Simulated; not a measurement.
# Dielectric response of SiC (10-10) films, part 3 of 6

How well do thin wurtzite SiC (10-10) films screen a perpendicular field?

Plane-wave DFT, PBE, built-in PAW (the session's first sound run).

So far. Step 8 (Field on, atoms free, 12 atoms, field -0.05 V/Å): The dipole is -0.0350 e·Å, and the gap on the mesh 1.408 eV. Step 9 (Response with the atoms relaxed, 12 atoms, units 3): The induced dipole is that of a conductor 8.15 Å thick.

### Step 10. Relaxation, 16 atoms, units 4

This step: plane-wave DFT, PBE, built-in PAW.

System of this step: SiC (10-10), 4 units. The cell holds 16 atoms: 8 Si and 8 C. Its edges and angles: a = 3.080 Å, b = 5.050 Å, c = 26.891 Å, α = 90.0°, β = 90.0°, γ = 90.0°. It derives from SiC (wurtzite SiC). Vacuum lies along c.

The next thickness, treated alike, so that differences show the interior and the faces cancel.

input.yaml

```yaml
crystal:
  lattice:
    - [3.08, 0.0, 0.0]
    - [0.0, 5.05, 0.0]
    - [0.0, 0.0, 26.8911941455]
  atoms:
    - { symbol: Si, position: [0.0, 0.0, 0.3346820506] }
    - { symbol: C, position: [0.0, 0.375, 0.3346820506] }
    - { symbol: Si, position: [0.5, 0.5, 0.3677456405] }
    - { symbol: C, position: [0.5, 0.875, 0.3677456405] }
    - { symbol: Si, position: [0.5, 0.0, 0.4338728202] }
    - { symbol: C, position: [0.5, 0.375, 0.4338728202] }
    - { symbol: Si, position: [0.0, 0.5, 0.4669364101] }
    - { symbol: C, position: [0.0, 0.875, 0.4669364101] }
    - { symbol: Si, position: [0.0, 0.0, 0.5330635899] }
    - { symbol: C, position: [0.0, 0.375, 0.5330635899] }
    - { symbol: Si, position: [0.5, 0.5, 0.5661271798] }
    - { symbol: C, position: [0.5, 0.875, 0.5661271798] }
    - { symbol: Si, position: [0.5, 0.0, 0.6322543595] }
    - { symbol: C, position: [0.5, 0.375, 0.6322543595] }
    - { symbol: Si, position: [0.0, 0.5, 0.6653179494] }
    - { symbol: C, position: [0.0, 0.875, 0.6653179494] }
kpoints:
  mp_grid: { grid: [8, 6, 1] }
hamiltonian:
  xc: pbe
scf:
  occupations: { method: fixed }
  convergence: { dr2_threshold: 1.0e-09 }
efield:
  axis: 3
  dipole_correction: true
  ramp_position: 0.97
  ramp_width: 0.06
relax:
  f_tol: 0.003
  max_steps: 100
output:
  write_potential: true
  write_density: true
  volumetric_format: npy
```

The run is started by

```
$ dft run input.yaml --threads 4 --pin off --max-ram 16384MiB --backend cpu --events-out ev --progress --plain --runs-dir out
```

Numbers of over 12 decimals in the logs are rounded to 6 here.

What it wrote:

```text
[...]
Crystal: 16 atoms, lattice volume = 418.266 Å³
Basis set: ecut = 420 eV, 8167 PW (Γ), exchange–correlation on 48×72×360 points (8 copies of the dense FFT grid, shifted against one another)
Bands: 48, of which v1, the nominal top of the filled ones, is band 32 counted from 1 (31 counted from 0)
Symmetry: 2 space group operations
[...]
- { symbol: Si, position: [0.0, -0.000183451, 0.533550] }
    - { symbol: C, position: [0.0, 0.376493, 0.533508] }
    - { symbol: Si, position: [0.5, 0.504052, 0.565769] }
    - { symbol: C, position: [0.5, 0.877989, 0.566333] }
    - { symbol: Si, position: [0.5, -0.00994883, 0.635574] }
    - { symbol: C, position: [0.5, 0.364423, 0.634181] }
    - { symbol: Si, position: [0.0, 0.522595, 0.656842] }
    - { symbol: C, position: [0.0, 0.864581, 0.663176] }
[key lines of the parts left out:]
SCF converged after 6 iterations
Free energy (F): -7092.605186 eV
Fermi energy:    0.490974 eV
Dipole field:    D = -0.000000 V/Å  (p = -0.000000 e·Å, saw-weighted, corrected)
Work function:   Φ+ = 5.5248 eV   Φ− = 5.5248 eV
```

The job ended after 68 s (4 threads of Arm Neoverse V1, shared host; peak memory 0.91 GiB; 4.5 min of CPU time).

Relaxation path:

| step | energy less that of the first step (eV) | largest force component (eV/Å) |
| --- | --- | --- |
| 1 | 0.0000 | 2.4069 |
| 2 | -0.8532 | 1.6575 |
| 3 | -1.1077 | 2.1739 |
| 4 | -1.2373 | 0.1080 |
| 5 | -1.2400 | 0.0411 |
| 6 | -1.2402 | 0.0078 |
| 7 | -1.2402 | 0.0018 |

Forces are held to the 2 operations that the run works with; a distortion that breaks them can't arise in this run.

The atoms that moved most (Å):

| atom | dx | dy | dz | length |
| --- | --- | --- | --- | --- |
| Si1 | 0.000 | 0.114 | 0.228 | 0.255 |
| Si15 | 0.000 | 0.114 | -0.228 | 0.255 |
| Si3 | 0.000 | -0.050 | -0.089 | 0.102 |
| Si13 | 0.000 | -0.050 | 0.089 | 0.102 |
| C2 | 0.000 | -0.053 | 0.058 | 0.078 |
| C16 | 0.000 | -0.053 | -0.058 | 0.078 |
| C14 | 0.000 | -0.053 | 0.052 | 0.074 |
| C4 | 0.000 | -0.053 | -0.052 | 0.074 |

The relaxation took 7 steps and lowered the energy by 1.2 eV; the largest force on the free atoms ends at 0.0018 eV/Å.

The gap is 1.47 eV, with the valence edge 5.52 eV and the conduction edge 4.06 eV under the upper vacuum level.

### Step 11. Single point on the relaxed film, 16 atoms, units 4

The next thickness, treated alike, so that differences show the interior and the faces cancel.

input.yaml

```yaml
crystal:
  lattice:
    - [3.08, 0.0, 0.0]
    - [0.0, 5.05, 0.0]
    - [0.0, 0.0, 26.8911941455]
  atoms:
    - { symbol: Si, position: [0.0, 0.0225947801, 0.3431579667] }
    - { symbol: C, position: [0.0, 0.3645809269, 0.3368241376] }
    - { symbol: Si, position: [0.5, 0.4900511729, 0.3644260165] }
    - { symbol: C, position: [0.5, 0.8644227077, 0.3658191603] }
    - { symbol: Si, position: [0.5, 0.0040518839, 0.4342306521] }
    - { symbol: C, position: [0.5, 0.3779887572, 0.4336672179] }
    - { symbol: Si, position: [0.0, 0.4998165546, 0.4664495454] }
    - { symbol: C, position: [0.0, 0.876493221, 0.466491532] }
    - { symbol: Si, position: [0.0, -0.0001834514, 0.5335504543] }
    - { symbol: C, position: [0.0, 0.3764932126, 0.5335084683] }
    - { symbol: Si, position: [0.5, 0.5040518867, 0.5657693471] }
    - { symbol: C, position: [0.5, 0.8779887604, 0.5663327826] }
    - { symbol: Si, position: [0.5, -0.0099488297, 0.6355739828] }
    - { symbol: C, position: [0.5, 0.3644227056, 0.6341808401] }
    - { symbol: Si, position: [0.0, 0.5225947806, 0.6568420338] }
    - { symbol: C, position: [0.0, 0.8645809308, 0.6631758626] }
kpoints:
  mp_grid: { grid: [8, 6, 1] }
hamiltonian:
  xc: pbe
scf:
  occupations: { method: fixed }
  convergence: { dr2_threshold: 1.0e-09 }
efield:
  axis: 3
  dipole_correction: true
  ramp_position: 0.97
  ramp_width: 0.06
output:
  eigenvalues: true
  write_potential: true
  write_density: true
  volumetric_format: npy
  elf: true
```

What it wrote:

```text
[...]
Crystal: 16 atoms, lattice volume = 418.266 Å³
Basis set: ecut = 420 eV, 8167 PW (Γ)
Bands: 48, of which v1, the nominal top of the filled ones, is band 32 counted from 1 (31 counted from 0)
Symmetry: 2 space group operations
k-points: 20 of 48 (time reversal used)
[...]
k-point 1: bands = [... 28 lower, -0.2381, -0.0333, 0.2052, 0.3417, 3.0320, 3.1596, 3.4297, 3.9284, ... 12 higher]
  k-point 2: bands = [... 28 lower, -0.5499, -0.1106, -0.0685, 0.2513, 2.8479, 2.9115, 3.7060, 3.7434, ... 12 higher]
  k-point 19: bands = [... 28 lower, -1.5681, -1.5681, 0.1472, 0.1472, 1.9856, 1.9856, 4.1548, 4.1548, ... 12 higher]
[key lines of the parts left out:]
SCF converged after 11 iterations
Free energy (F): -7092.604961 eV
Fermi energy:    0.490995 eV
Dipole field:    D = 0.000001 V/Å  (p = 0.000003 e·Å, saw-weighted, corrected)
Work function:   Φ+ = 5.5247 eV   Φ− = 5.5248 eV
```

Elapsed: 17 s, on 4 threads; peak memory 0.97 GiB; 67 s of CPU time.

The gap is 1.47 eV, with the valence edge 5.52 eV and the conduction edge 4.06 eV under the upper vacuum level.

### Step 12. Single point, 16 atoms, units 4, field 0.05 V/Å

input.yaml: that of step 11 with these lines changed.

```diff
@@ -28,3 +28,3 @@
   occupations: { method: fixed }
-  convergence: { dr2_threshold: 1.0e-09 }
+  convergence: { dr2_threshold: 1.0e-10 }
 efield:
@@ -34,4 +34,4 @@
   ramp_width: 0.06
+  amplitude: 0.05
 output:
-  eigenvalues: true
   write_potential: true
@@ -39,2 +39 @@
   volumetric_format: npy
-  elf: true
```

What it wrote:

```text
[...]
Crystal: 16 atoms, lattice volume = 418.266 Å³
Basis set: ecut = 420 eV, 8167 PW (Γ)
Bands: 48, of which v1, the nominal top of the filled ones, is band 32 counted from 1 (31 counted from 0)
Symmetry: 2 space group operations
k-points: 20 of 48 (time reversal used)
[...]
k-point 0: bands = [... 28 lower, -0.0510, 0.1181, 0.3312, 0.4921, 3.0293, 3.2228, 3.4041, 4.0714, ... 12 higher]
  k-point 1: bands = [... 28 lower, -0.2383, -0.0347, 0.2054, 0.3430, 3.0247, 3.1662, 3.4293, 3.9284, ... 12 higher]
  k-point 2: bands = [... 28 lower, -0.5501, -0.1103, -0.0702, 0.2528, 2.8348, 2.9241, 3.7046, 3.7442, ... 12 higher]
  k-point 19: bands = [... 28 lower, -1.5783, -1.5580, 0.1216, 0.1724, 1.9609, 2.0101, 4.1523, 4.1567, ... 12 higher]
[key lines of the parts left out:]
SCF converged after 14 iterations
Free energy (F): -7092.606049 eV
Fermi energy:    0.492434 eV
Dipole field:    D = 0.018818 V/Å  (p = 0.043496 e·Å, saw-weighted, corrected)
```

Wall time 20 s (4 threads); peak memory 0.96 GiB; 76 s of CPU time.

The dipole is 0.0435 e·Å, and the gap on the mesh 1.463 eV.

### Step 13. Atoms held, 16 atoms, units 4, field -0.05 V/Å

input.yaml: that of step 12 with these lines changed.

```diff
@@ -34,3 +34,3 @@
   ramp_width: 0.06
-  amplitude: 0.05
+  amplitude: -0.05
 output:
```

What it wrote:

```text
[...]
Crystal: 16 atoms, lattice volume = 418.266 Å³
Basis set: ecut = 420 eV, 8167 PW (Γ)
Bands: 48, of which v1, the nominal top of the filled ones, is band 32 counted from 1 (31 counted from 0)
Symmetry: 2 space group operations
k-points: 20 of 48 (time reversal used)
[...]
k-point 0: bands = [... 28 lower, -0.0510, 0.1181, 0.3312, 0.4921, 3.0293, 3.2228, 3.4041, 4.0714, ... 12 higher]
  k-point 1: bands = [... 28 lower, -0.2383, -0.0347, 0.2054, 0.3430, 3.0247, 3.1662, 3.4293, 3.9284, ... 12 higher]
  k-point 2: bands = [... 28 lower, -0.5501, -0.1103, -0.0702, 0.2528, 2.8349, 2.9241, 3.7046, 3.7442, ... 12 higher]
  k-point 19: bands = [... 28 lower, -1.5783, -1.5580, 0.1216, 0.1724, 1.9609, 2.0101, 4.1523, 4.1567, ... 12 higher]
[key lines of the parts left out:]
SCF converged after 14 iterations
Free energy (F): -7092.606049 eV
Fermi energy:    0.492434 eV
Dipole field:    D = -0.018818 V/Å  (p = -0.043496 e·Å, saw-weighted, corrected)
```

It took 19 s on 4 threads; peak memory 0.93 GiB.

The dipole is -0.0435 e·Å, and the gap on the mesh 1.463 eV.

### Step 14. Response with the atoms held, 16 atoms, units 4

This step: plane-wave DFT, PBE, built-in PAW; response to a field along the normal, atoms held.

Local field over the applied field, running mean. From the potentials at -0.05 and 0.05 V/Å; running mean over 2.667 Å, taken twice. Local field over applied field against z:

| z (Å) | local field over applied field |
| --- | --- |
| 4.5 | 0.994 |
| 5.0 | 0.985 |
| 5.5 | 0.965 |
| 6.0 | 0.924 |
| 6.5 | 0.855 |
| 7.0 | 0.756 |
| 7.5 | 0.631 |
| 8.0 | 0.494 |
| 8.5 | 0.362 |
| 9.0 | 0.254 |
| 9.5 | 0.177 |
| 10.0 | 0.132 |
| 10.5 | 0.113 |
| 11.0 | 0.110 |
| 11.5 | 0.114 |
| 12.0 | 0.117 |
| 12.5 | 0.121 |
| 13.0 | 0.123 |
| 13.5 | 0.123 |
| 14.0 | 0.123 |
| 14.5 | 0.120 |
| 15.0 | 0.117 |
| 15.5 | 0.113 |
| 16.0 | 0.110 |
| 16.5 | 0.115 |
| 17.0 | 0.139 |
| 17.5 | 0.191 |
| 18.0 | 0.275 |
| 18.5 | 0.389 |
| 19.0 | 0.524 |
| 19.5 | 0.660 |
| 20.0 | 0.780 |
| 20.5 | 0.872 |
| 21.0 | 0.935 |
| 21.5 | 0.971 |
| 22.0 | 0.988 |
| 22.5 | 0.995 |

The induced dipole is that of a conductor 10.12 Å thick.

### Step 15. Relaxing the film, 20 atoms, units 5

This step: plane-wave DFT, PBE, built-in PAW.

System of this step: SiC (10-10), 5 units. The cell holds 20 atoms: 10 Si and 10 C. Cell: a = 3.080 Å, b = 5.050 Å, c = 29.559 Å, α = 90.0°, β = 90.0°, γ = 90.0°. It derives from SiC (wurtzite SiC). Vacuum lies along c.

The next thickness, treated alike, so that differences show the interior and the faces cancel.

input.yaml

```yaml
crystal:
  lattice:
    - [3.08, 0.0, 0.0]
    - [0.0, 5.05, 0.0]
    - [0.0, 0.0, 29.5585523892]
  atoms:
    - { symbol: Si, position: [0.0, 0.0, 0.3044804049] }
    - { symbol: C, position: [0.0, 0.375, 0.3044804049] }
    - { symbol: Si, position: [0.5, 0.5, 0.3345603426] }
    - { symbol: C, position: [0.5, 0.875, 0.3345603426] }
    - { symbol: Si, position: [0.5, 0.0, 0.394720218] }
    - { symbol: C, position: [0.5, 0.375, 0.394720218] }
    - { symbol: Si, position: [0.0, 0.5, 0.4248001557] }
    - { symbol: C, position: [0.0, 0.875, 0.4248001557] }
    - { symbol: Si, position: [0.0, 0.0, 0.4849600311] }
    - { symbol: C, position: [0.0, 0.375, 0.4849600311] }
    - { symbol: Si, position: [0.5, 0.5, 0.5150399689] }
    - { symbol: C, position: [0.5, 0.875, 0.5150399689] }
    - { symbol: Si, position: [0.5, 0.0, 0.5751998443] }
    - { symbol: C, position: [0.5, 0.375, 0.5751998443] }
    - { symbol: Si, position: [0.0, 0.5, 0.605279782] }
    - { symbol: C, position: [0.0, 0.875, 0.605279782] }
    - { symbol: Si, position: [0.0, 0.0, 0.6654396574] }
    - { symbol: C, position: [0.0, 0.375, 0.6654396574] }
    - { symbol: Si, position: [0.5, 0.5, 0.6955195951] }
    - { symbol: C, position: [0.5, 0.875, 0.6955195951] }
kpoints:
  mp_grid: { grid: [8, 6, 1] }
hamiltonian:
  xc: pbe
scf:
  occupations: { method: fixed }
  convergence: { dr2_threshold: 1.0e-09 }
efield:
  axis: 3
  dipole_correction: true
  ramp_position: 0.97
  ramp_width: 0.06
relax:
  f_tol: 0.003
  max_steps: 100
output:
  write_potential: true
  write_density: true
  volumetric_format: npy
```

What it wrote:

```text
[...]
Crystal: 20 atoms, lattice volume = 459.754 Å³
Basis set: ecut = 420 eV, 8961 PW (Γ), exchange–correlation on 48×72×400 points (8 copies of the dense FFT grid, shifted against one another)
Bands: 60, of which v1, the nominal top of the filled ones, is band 40 counted from 1 (39 counted from 0)
Symmetry: 2 space group operations
[...]
- { symbol: Si, position: [0.5, -0.00109023, 0.575781] }
    - { symbol: C, position: [0.5, 0.376093, 0.575767] }
    - { symbol: Si, position: [0.0, 0.503995, 0.605211] }
    - { symbol: C, position: [0.0, 0.877792, 0.605765] }
    - { symbol: Si, position: [0.0, -0.010515, 0.668678] }
    - { symbol: C, position: [0.0, 0.363948, 0.667384] }
    - { symbol: Si, position: [0.5, 0.522121, 0.688063] }
    - { symbol: C, position: [0.5, 0.864087, 0.693834] }
[key lines of the parts left out:]
SCF converged after 6 iterations
Free energy (F): -8866.904064 eV
Fermi energy:    1.268582 eV
Dipole field:    D = 0.000000 V/Å  (p = 0.000001 e·Å, saw-weighted, corrected)
Work function:   Φ+ = 5.5792 eV   Φ− = 5.5792 eV
```

Elapsed: 1.7 min, on 4 threads; peak memory 1.1 GiB.

The steps of the relaxation:

| step | energy less that of the first step (eV) | largest force component (eV/Å) |
| --- | --- | --- |
| 1 | 0.0000 | 2.3981 |
| 2 | -0.8532 | 1.6592 |
| 3 | -1.1078 | 2.1411 |
| 4 | -1.2288 | 0.2259 |
| 5 | -1.2365 | 0.0312 |
| 6 | -1.2368 | 0.0059 |
| 7 | -1.2368 | 0.0026 |

The run keeps the 2 symmetry operations that it works with, so distortions that break them were not tested.

The atoms that moved most (Å):

| atom | dx | dy | dz | length |
| --- | --- | --- | --- | --- |
| Si1 | 0.000 | 0.112 | 0.220 | 0.247 |
| Si19 | 0.000 | 0.112 | -0.220 | 0.247 |
| Si3 | 0.000 | -0.053 | -0.096 | 0.109 |
| Si17 | 0.000 | -0.053 | 0.096 | 0.109 |
| C18 | 0.000 | -0.056 | 0.057 | 0.080 |
| C4 | 0.000 | -0.056 | -0.057 | 0.080 |
| C20 | 0.000 | -0.055 | -0.050 | 0.074 |
| C2 | 0.000 | -0.055 | 0.050 | 0.074 |

The relaxation took 7 steps and lowered the energy by 1.2 eV; the largest force on the free atoms ends at 0.0026 eV/Å.

The gap is 1.53 eV, with the valence edge 5.58 eV and the conduction edge 4.05 eV under the upper vacuum level.

### Step 16. Single point on the relaxed film, 20 atoms, units 5

The next thickness, treated alike, so that differences show the interior and the faces cancel.

input.yaml

```yaml
crystal:
  lattice:
    - [3.08, 0.0, 0.0]
    - [0.0, 5.05, 0.0]
    - [0.0, 0.0, 29.5585523892]
  atoms:
    - { symbol: Si, position: [0.0, 0.0221208835, 0.3119365978] }
    - { symbol: C, position: [0.0, 0.3640865275, 0.3061662561] }
    - { symbol: Si, position: [0.5, 0.4894854701, 0.3313219609] }
    - { symbol: C, position: [0.5, 0.8639483901, 0.3326157324] }
    - { symbol: Si, position: [0.5, 0.0039953295, 0.3947888581] }
    - { symbol: C, position: [0.5, 0.3777924097, 0.3942348289] }
    - { symbol: Si, position: [0.0, 0.498909772, 0.4242193772] }
    - { symbol: C, position: [0.0, 0.8760927075, 0.4242333437] }
    - { symbol: Si, position: [0.0, 0.001367881, 0.4849220469] }
    - { symbol: C, position: [0.0, 0.3772006548, 0.485046611] }
    - { symbol: Si, position: [0.5, 0.5013678821, 0.5150779538] }
    - { symbol: C, position: [0.5, 0.8772006531, 0.5149533909] }
    - { symbol: Si, position: [0.5, -0.001090231, 0.5757806228] }
    - { symbol: C, position: [0.5, 0.3760927037, 0.5757666569] }
    - { symbol: Si, position: [0.0, 0.5039953241, 0.6052111421] }
    - { symbol: C, position: [0.0, 0.8777924045, 0.6057651709] }
    - { symbol: Si, position: [0.0, -0.0105145381, 0.6686780379] }
    - { symbol: C, position: [0.0, 0.3639483813, 0.6673842676] }
    - { symbol: Si, position: [0.5, 0.522120875, 0.6880634019] }
    - { symbol: C, position: [0.5, 0.8640865196, 0.6938337421] }
kpoints:
  mp_grid: { grid: [8, 6, 1] }
hamiltonian:
  xc: pbe
scf:
  occupations: { method: fixed }
  convergence: { dr2_threshold: 1.0e-09 }
efield:
  axis: 3
  dipole_correction: true
  ramp_position: 0.97
  ramp_width: 0.06
output:
  eigenvalues: true
  write_potential: true
  write_density: true
  volumetric_format: npy
```

What it wrote:

```text
[...]
Crystal: 20 atoms, lattice volume = 459.754 Å³
Basis set: ecut = 420 eV, 8961 PW (Γ)
Bands: 60, of which v1, the nominal top of the filled ones, is band 40 counted from 1 (39 counted from 0)
Symmetry: 2 space group operations
k-points: 20 of 48 (time reversal used)
[...]
k-point 0: bands = [... 36 lower, 0.9206, 1.0620, 1.2011, 1.2687, 3.9339, 3.9400, 4.2064, 4.6173, ... 16 higher]
  k-point 1: bands = [... 36 lower, 0.7770, 0.8943, 1.0810, 1.1067, 3.9018, 3.9397, 4.2135, 4.5850, ... 16 higher]
  k-point 2: bands = [... 36 lower, 0.4467, 0.7769, 0.8774, 1.0516, 3.6892, 3.7172, 4.4350, 4.4686, ... 16 higher]
  k-point 19: bands = [... 36 lower, -0.7317, -0.7317, 0.9860, 0.9860, 2.7951, 2.7951, 4.8414, 4.8414, ... 16 higher]
[key lines of the parts left out:]
SCF converged after 10 iterations
Free energy (F): -8866.903963 eV
Fermi energy:    1.268651 eV
Dipole field:    D = -0.000009 V/Å  (p = -0.000024 e·Å, saw-weighted, corrected)
Work function:   Φ+ = 5.5793 eV   Φ− = 5.5790 eV
```

The job ended after 25 s (4 threads; peak memory 1.2 GiB).

The gap is 1.53 eV, with the valence edge 5.58 eV and the conduction edge 4.05 eV under the upper vacuum level.

### Step 17. Single point, 20 atoms, units 5, field 0.05 V/Å

input.yaml: that of step 16 with these lines changed.

```diff
@@ -32,3 +32,3 @@
   occupations: { method: fixed }
-  convergence: { dr2_threshold: 1.0e-09 }
+  convergence: { dr2_threshold: 1.0e-10 }
 efield:
@@ -38,4 +38,4 @@
   ramp_width: 0.06
+  amplitude: 0.05
 output:
-  eigenvalues: true
   write_potential: true
```

What it wrote:

```text
[...]
Crystal: 20 atoms, lattice volume = 459.754 Å³
Basis set: ecut = 420 eV, 8961 PW (Γ)
Bands: 60, of which v1, the nominal top of the filled ones, is band 40 counted from 1 (39 counted from 0)
Symmetry: 2 space group operations
k-points: 20 of 48 (time reversal used)
[...]
k-point 0: bands = [... 36 lower, 0.9201, 1.0581, 1.2021, 1.2728, 3.9007, 3.9714, 4.2068, 4.6178, ... 16 higher]
  k-point 1: bands = [... 36 lower, 0.7765, 0.8897, 1.0819, 1.1114, 3.8757, 3.9651, 4.2125, 4.5855, ... 16 higher]
  k-point 2: bands = [... 36 lower, 0.4462, 0.7779, 0.8721, 1.0568, 3.6593, 3.7467, 4.4321, 4.4703, ... 16 higher]
  k-point 19: bands = [... 36 lower, -0.7477, -0.7141, 0.9505, 1.0214, 2.7605, 2.8294, 4.8381, 4.8432, ... 16 higher]
[key lines of the parts left out:]
SCF converged after 14 iterations
Free energy (F): -8866.905296 eV
Fermi energy:    1.272795 eV
Dipole field:    D = 0.020984 V/Å  (p = 0.053316 e·Å, saw-weighted, corrected)
```

Elapsed: 30 s, on 4 threads; peak memory 1.2 GiB; 2 min of CPU time.

The dipole is 0.0533 e·Å, and the gap on the mesh 1.488 eV.

### Step 18. Atoms held, 20 atoms, units 5, field -0.05 V/Å

input.yaml: that of step 17 with these lines changed.

```diff
@@ -38,3 +38,3 @@
   ramp_width: 0.06
-  amplitude: 0.05
+  amplitude: -0.05
 output:
```

What it wrote:

```text
[...]
Crystal: 20 atoms, lattice volume = 459.754 Å³
Basis set: ecut = 420 eV, 8961 PW (Γ)
Bands: 60, of which v1, the nominal top of the filled ones, is band 40 counted from 1 (39 counted from 0)
Symmetry: 2 space group operations
k-points: 20 of 48 (time reversal used)
[...]
k-point 0: bands = [... 36 lower, 0.9201, 1.0581, 1.2021, 1.2728, 3.9007, 3.9714, 4.2068, 4.6178, ... 16 higher]
  k-point 1: bands = [... 36 lower, 0.7765, 0.8897, 1.0819, 1.1114, 3.8757, 3.9651, 4.2125, 4.5855, ... 16 higher]
  k-point 2: bands = [... 36 lower, 0.4462, 0.7779, 0.8721, 1.0568, 3.6593, 3.7467, 4.4321, 4.4703, ... 16 higher]
  k-point 19: bands = [... 36 lower, -0.7477, -0.7141, 0.9505, 1.0214, 2.7605, 2.8294, 4.8381, 4.8432, ... 16 higher]
[key lines of the parts left out:]
SCF converged after 14 iterations
Free energy (F): -8866.905296 eV
Fermi energy:    1.272794 eV
Dipole field:    D = -0.020984 V/Å  (p = -0.053316 e·Å, saw-weighted, corrected)
```

Wall time 29 s (4 threads); peak memory 1.2 GiB; 1.9 min of CPU time.

The dipole is -0.0533 e·Å, and the gap on the mesh 1.488 eV.

[end of part 3 of 6]

[Logs are printed without paths, hosts, clocks, repeated set-up lines and the standing remarks that a program may print on its own settings, such as how far it seeks lower states.]

[Hosts, paths, dates, database ids (printed as entryN), source tags and the programs' standing remarks are cut or masked in the printed files.]

[Maps of the electrostatic potential energy from the program leave out the sawtooth potential of an applied field or a dipole correction, so their vacuum need not be flat; planar profiles and work functions include it.]
